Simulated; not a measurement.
**A decomposition energy, worked out: TiW3C4**

These are results of DFT PBE, scalar-relativistic, plane waves, PAW, not measurements. All cells share a 420 eV cutoff and Γ-centred k meshes spaced at most about 0.3 Å⁻¹ (about 0.25 or finer for metals, 2π included). No spin polarisation.

The zero of energy is the elements' standard structures at the same level; no fitted shifts are applied.

Temperature and zero-point effects are left out. Spin–orbit coupling, which can matter for W, is left out. The reference form of C is held partly by dispersion forces, which this level lacks.

A trial structure of TiW3C4 (reached from: Ti and W ordered on tungsten carbide sites; relaxed: space group P-6m2 (No. 187), a = 5.883 Å, c = 2.823 Å) has a formation energy of -0.085 eV/atom. At its composition the lowest mixture among the elements and 8 reference phases computed alike (others may be missing) consists of these:

```tsv
phase	source	ΔE_f (eV/atom)
TiC (Fm-3m)	textbook type	-0.831
WC (P-6m2)	Materials Project	-0.145
```

Problem. Write the balanced decomposition and find its energy per atom, per formula unit and per mole of formula units.

Solution. Balancing Ti, W and C gives TiW3C4 → TiC + 3 WC. The left side holds 8 atoms, and the products take 2/8 (TiC) and 6/8 (WC) of them. The mixture therefore lies at 2/8 × (-0.831) + 6/8 × (-0.145) = -0.317 eV/atom. The reaction energy is -0.317 − (-0.085) = -0.232 eV/atom. Times 8 atoms that is -1.856 eV per TiW3C4, and times 96.485 it is -179 kJ per mole of TiW3C4. Decomposition is downhill, so the trial structure is unstable against this mixture.
